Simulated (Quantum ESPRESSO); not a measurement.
**GaN (F-43m): zone-centre phonons**

Which modes does GaN (F-43m) have at the zone centre?

Calculated with Quantum ESPRESSO 7.5; DFT LDA, scalar-relativistic, plane waves, JTH PAW pseudopotentials.

### 1. The structure

It takes space group F-43m (No. 216, cubic). Conventional cell: a = 4.507 Å, b = 4.507 Å, c = 4.507 Å, α = 90.00°, β = 90.00°, γ = 90.00°. Ga has 4 N at 1.95 Å nearest. Nearest to N lie 4 Ga at 1.95 Å. Farther neighbours and most contacts between anions are not listed.

### 2. A first look

A cheap run with smearing and empty bands tells whether the crystal has a gap, which decides between fixed occupations and smearing later on.

File probe.in:

```
&CONTROL
  calculation = 'scf'
  prefix      = 'x'
  outdir      = './tmp'
  pseudo_dir  = './pseudo'
  tprnfor     = .true.
  tstress     = .true.
  verbosity   = 'high'
/
&SYSTEM
  ibrav       = 0
  nat         = 2
  ntyp        = 2
  ecutwfc     = 60.0
  ecutrho     = 480.0
  occupations = 'smearing'
  smearing    = 'gaussian'
  degauss     = 0.01
/
&ELECTRONS
  conv_thr         = 1.0d-07
  mixing_beta      = 0.7
  electron_maxstep = 100
/
ATOMIC_SPECIES
 Ga     69.7230  Ga.upf
 N      14.0070  N.upf
CELL_PARAMETERS angstrom
    -2.253500610    0.000000000    2.253500610
     0.000000000    2.253500610    2.253500610
    -2.253500610    2.253500610    0.000000000
ATOMIC_POSITIONS crystal
 Ga     0.000000000   0.000000000   0.000000000
 N      0.750000000   0.750000000   0.750000000
K_POINTS automatic
 8 8 8 0 0 0
```

Command:

```sh
$ OMP_NUM_THREADS=1 mpirun -n 4 pw.x -nk 4 -in probe.in > probe.out
```

What it wrote:

```text
[banners, grids, parts of the stress and lines that vanish by symmetry left out]
Program PWSCF v.7.5
     file Ga.upf: wavefunction(s)  0S 4P 0P 3D 0D renormalized
     file N.upf: wavefunction(s)  0S 0P renormalized
[...]
kinetic-energy cutoff     =      60.0000  Ry
     charge density cutoff     =     480.0000  Ry
     scf convergence threshold =      1.0E-07
[...]
Exchange-correlation= SLA PW NOGX NOGC
                           (   1   4   0   0   0   0   0)
[...]
24 Sym. Ops. (no inversion) found
[...]
(     0          1          0      )
                  (     0          0          1      )
[...]
(  0.0000000  1.0000000  0.0000000 )
                  ( -0.0000000 -0.0000000  1.0000000 )
[...]
(     1          0         -1      )
                  (     0          0         -1      )
[...]
(  0.0000000  1.0000000  0.0000000 )
[...]
(    -1          0          1      )
                  (    -1          0          0      )
[...]
( -0.0000000 -0.0000000  1.0000000 )
                  (  0.0000000 -1.0000000 -0.0000000 )
[...]
number of k points=    29  Gaussian smearing, width (Ry)=  0.0100
[...]
End of self-consistent calculation
[...]
the Fermi energy is    11.0722 ev
!    total energy              =    -299.90108788 Ry
[...]
convergence has been achieved in   8 iterations
[...]
atom    1 type  1   force =     0.00000000    0.00000000    0.00000000
     atom    2 type  2   force =     0.00000000   -0.00000000    0.00000000
[...]
Total force =     0.000000     Total SCF correction =     0.000000
[...]
total   stress  (Ry/bohr**3)                   (kbar)     P=      -57.60
[...]
XML data file, charge density, pseudopotentials, collected wavefunctions

   JOB DONE.
```

It took 3.3 s on 4 MPI ranks of AMD EPYC 9R14 (Zen 4), shared host.

Read from the output:

* volume per atom: 11.44 Å³
* pressure: -5.760 GPa
* gap on the k-mesh: 1.726 eV

A gap of 1.7 eV opens on this mesh, so the crystal is taken as an insulator; the start stands at -5.8 GPa.

### 3. Relaxation

The relaxation runs at a cutoff a fifth above that of the response, since stress converges more slowly with the basis than frequencies do. Forces and stress are brought to rest with tight thresholds.

File relax.in:

```
&CONTROL
  calculation   = 'vc-relax'
  prefix        = 'x'
  outdir        = './tmp'
  pseudo_dir    = './pseudo'
  tprnfor       = .true.
  tstress       = .true.
  forc_conv_thr = 2.0d-05
  etot_conv_thr = 1.0d-07
  nstep         = 40
/
&SYSTEM
  ibrav       = 0
  nat         = 2
  ntyp        = 2
  ecutwfc     = 72
  ecutrho     = 576.0
  occupations = 'fixed'
  nbnd        = 11
/
&ELECTRONS
  conv_thr         = 1.0d-11
  mixing_beta      = 0.7
  electron_maxstep = 100
/
&IONS
/
&CELL
  press_conv_thr = 0.2
/
ATOMIC_SPECIES
 Ga     69.7230  Ga.upf
 N      14.0070  N.upf
CELL_PARAMETERS angstrom
    -2.253500610    0.000000000    2.253500610
     0.000000000    2.253500610    2.253500610
    -2.253500610    2.253500610    0.000000000
ATOMIC_POSITIONS crystal
 Ga     0.000000000   0.000000000   0.000000000
 N      0.750000000   0.750000000   0.750000000
K_POINTS automatic
 10 10 10 0 0 0
```

Command:

```sh
$ OMP_NUM_THREADS=1 mpirun -n 4 pw.x -nk 4 -in relax.in > relax.out
```

What it wrote:

```text
[banners, grids, parts of the stress and lines that vanish by symmetry left out]
[banner, memory and clock lines left out]
Program PWSCF v.7.5

[...]
kinetic-energy cutoff     =      72.0000  Ry
     charge density cutoff     =     576.0000  Ry
     scf convergence threshold =      1.0E-11
[...]
energy convergence thresh.=      1.0E-07
     force convergence thresh. =      2.0E-05
     press convergence thresh. =      2.0E-01
     Exchange-correlation= SLA PW NOGX NOGC
                           (   1   4   0   0   0   0   0)
[...]
24 Sym. Ops. (no inversion) found
[...]
number of k points=    47
[...]
End of self-consistent calculation
[...]
highest occupied, lowest unoccupied level (ev):    10.0904   11.8172
!    total energy              =    -299.90162479 Ry
[...]
convergence has been achieved in  12 iterations
[...]
atom    1 type  1   force =     0.00000000    0.00000000   -0.00000000
     atom    2 type  2   force =    -0.00000000    0.00000000   -0.00000000
     Total force =     0.000000     Total SCF correction =     0.000000
[...]
total   stress  (Ry/bohr**3)                   (kbar)     P=      -65.14
[...]
number of bfgs steps    =   0
[...]
CELL_PARAMETERS (angstrom)
[...]
ATOMIC_POSITIONS (crystal)
Ga              -0.0000000000       -0.0000000000        0.0000000000
N                0.7500000000        0.7500000000        0.7500000000
[...]
New effective cutoffs (rho, wfc):  587.65   73.61
[...]
End of self-consistent calculation
[...]
highest occupied, lowest unoccupied level (ev):    10.6362   12.5796
!    total energy              =    -299.90282497 Ry
[...]
convergence has been achieved in  17 iterations
[...]
atom    1 type  1   force =    -0.00000000   -0.00000000   -0.00000000
     atom    2 type  2   force =    -0.00000000   -0.00000000    0.00000000
     Total force =     0.000000     Total SCF correction =     0.000000
[...]
total   stress  (Ry/bohr**3)                   (kbar)     P=       -2.62
[...]
number of bfgs steps    =   1
[...]
CELL_PARAMETERS (angstrom)
[...]
ATOMIC_POSITIONS (crystal)
Ga              -0.0000000000       -0.0000000000        0.0000000000
N                0.7500000000        0.7500000000        0.7500000000
[...]
New effective cutoffs (rho, wfc):  588.19   73.68
[...]
End of self-consistent calculation
[...]
highest occupied, lowest unoccupied level (ev):    10.6590   12.6114
!    total energy              =    -299.90282657 Ry
[...]
convergence has been achieved in  13 iterations
[...]
atom    1 type  1   force =     0.00000000    0.00000000    0.00000000
     atom    2 type  2   force =     0.00000000    0.00000000    0.00000000
     Total force =     0.000000     Total SCF correction =     0.000000
[...]
total   stress  (Ry/bohr**3)                   (kbar)     P=        0.26
[...]
number of bfgs steps    =   2
[...]
small trust_radius: resetting bfgs history
[...]
CELL_PARAMETERS (angstrom)
[...]
ATOMIC_POSITIONS (crystal)
Ga              -0.0000000000       -0.0000000000        0.0000000000
N                0.7500000000        0.7500000000        0.7500000000
[...]
New effective cutoffs (rho, wfc):  588.14   73.67
[...]
End of self-consistent calculation
[...]
highest occupied, lowest unoccupied level (ev):    10.6570   12.6086
!    total energy              =    -299.90282658 Ry
[...]
convergence has been achieved in  12 iterations
[...]
atom    1 type  1   force =     0.00000000    0.00000000   -0.00000000
     atom    2 type  2   force =     0.00000000    0.00000000    0.00000000
     Total force =     0.000000     Total SCF correction =     0.000000
[...]
total   stress  (Ry/bohr**3)                   (kbar)     P=       -0.01
[...]
bfgs converged in   4 scf cycles and   3 bfgs steps
[...]
End of BFGS Geometry Optimization
     Final enthalpy           =    -299.9028265838 Ry
     File ./tmp/x.bfgs deleted, as requested
[...]
CELL_PARAMETERS (angstrom)
[...]
ATOMIC_POSITIONS (crystal)
Ga              -0.0000000000       -0.0000000000        0.0000000000
N                0.7500000000        0.7500000000        0.7500000000
[...]
Final scf calculation at the relaxed structure.
[...]
kinetic-energy cutoff     =      72.0000  Ry
     charge density cutoff     =     576.0000  Ry
     scf convergence threshold =      1.0E-13
[...]
press convergence thresh. =      2.0E-01
     Exchange-correlation= SLA PW NOGX NOGC
                           (   1   4   0   0   0   0   0)
[...]
24 Sym. Ops. (no inversion) found
[...]
number of k points=    47
[...]
End of self-consistent calculation
[...]
highest occupied, lowest unoccupied level (ev):    10.6576   12.6087
!    total energy              =    -299.90272093 Ry
[...]
convergence has been achieved in  14 iterations
[...]
atom    1 type  1   force =    -0.00000000   -0.00000000   -0.00000000
     atom    2 type  2   force =     0.00000000    0.00000000    0.00000000
     Total force =     0.000000     Total SCF correction =     0.000000
[...]
total   stress  (Ry/bohr**3)                   (kbar)     P=        0.04
[...]
XML data file, charge density, pseudopotentials, collected wavefunctions
```

Wall time 20 s (4 MPI ranks).

Relaxation path:

```csv
step,energy less that of the first step (eV),largest force (eV/Å),pressure (GPa),volume (Å³)
1,0.0000,0.0000,-6.51,22.89
2,-0.0163,0.0000,-0.26,22.14
3,-0.0164,0.0000,0.03,22.11
4,-0.0164,0.0000,0.00,22.11
5,-0.0149,0.0000,0.00,22.11
```

```csv
"conventional cell, symmetrised",before,after,change
a (Å),4.507,4.455,-1.1 %
b (Å),4.507,4.455,-1.1 %
c (Å),4.507,4.455,-1.1 %
volume (Å³/atom),11.44,11.05,-3.4 %
```

Final coordinates:

```xyz
2
Lattice="-2.2276 0.0000 2.2276 0.0000 2.2276 2.2276 -2.2276 2.2276 0.0000" Properties=species:S:1:pos:R:3 pbc="T T T"
Ga    0.0000    0.0000    0.0000
N    -3.3414    3.3414    3.3414
```

The last row of the table of steps is pw.x's closing run on a basis chosen anew for the final cell, so its energy can jump.

This step gave:

```
volume per atom   : 11.05 Å³
pressure          : 0.004 GPa
gap on the k-mesh : 1.951 eV
```

The volume changes by -3.4 % from the cell with which this run began.

### 4. Ground state

Perturbation theory inherits every error of the wavefunctions, so the threshold is set near the limit of the arithmetic. With a gap, occupations are fixed, which also allows the response to an electric field.

File scf.in:

```
&CONTROL
  calculation = 'scf'
  prefix      = 'x'
  outdir      = './tmp'
  pseudo_dir  = './pseudo'
  tprnfor     = .true.
  tstress     = .true.
/
&SYSTEM
  ibrav       = 0
  nat         = 2
  ntyp        = 2
  ecutwfc     = 60.0
  ecutrho     = 480.0
  occupations = 'fixed'
  nbnd        = 11
/
&ELECTRONS
  conv_thr         = 1.0d-12
  mixing_beta      = 0.7
  electron_maxstep = 100
/
ATOMIC_SPECIES
 Ga     69.7230  Ga.upf
 N      14.0070  N.upf
CELL_PARAMETERS angstrom
    -2.227624318    0.000000000    2.227624318
     0.000000000    2.227624318    2.227624318
    -2.227624318    2.227624318    0.000000000
ATOMIC_POSITIONS crystal
 Ga     0.000000000   0.000000000   0.000000000
 N      0.750000000   0.750000000   0.750000000
K_POINTS automatic
 12 12 12 0 0 0
```

Command:

```sh
$ OMP_NUM_THREADS=1 mpirun -n 4 pw.x -nk 4 -in scf.in > scf.out
```

What it wrote:

```text
[banners, grids, parts of the stress and lines that vanish by symmetry left out]
[banner, memory and clock lines left out]
Program PWSCF v.7.5

[...]
kinetic-energy cutoff     =      60.0000  Ry
     charge density cutoff     =     480.0000  Ry
     scf convergence threshold =      1.0E-12
[...]
Exchange-correlation= SLA PW NOGX NOGC
                           (   1   4   0   0   0   0   0)
[...]
24 Sym. Ops. (no inversion) found
[...]
number of k points=    72
[...]
End of self-consistent calculation
[...]
highest occupied, lowest unoccupied level (ev):    10.6582   12.6088
!    total energy              =    -299.90221429 Ry
[...]
convergence has been achieved in  13 iterations
[...]
atom    1 type  1   force =     0.00000000    0.00000000   -0.00000000
     atom    2 type  2   force =    -0.00000000   -0.00000000    0.00000000
     Total force =     0.000000     Total SCF correction =     0.000000
[...]
total   stress  (Ry/bohr**3)                   (kbar)     P=        2.72
[...]
XML data file, charge density, pseudopotentials, collected wavefunctions
```

It took 4.8 s on 4 MPI ranks.

Numbers from this step:

```
pressure : 0.272 GPa
```

The cell stands at 0.27 GPa, close enough for stiff modes, while soft ones can move.

[end of part 1 of 4]

[Host names and launcher messages were left out of these logs when they were recorded.]

[Logs are printed without paths, hosts, clocks, repeated set-up lines and the standing remarks that a program may print on its own settings, such as how far it seeks lower states.]

[Hosts, paths, dates, database ids (printed as entryN), source tags and the programs' standing remarks are cut or masked in the printed files.]
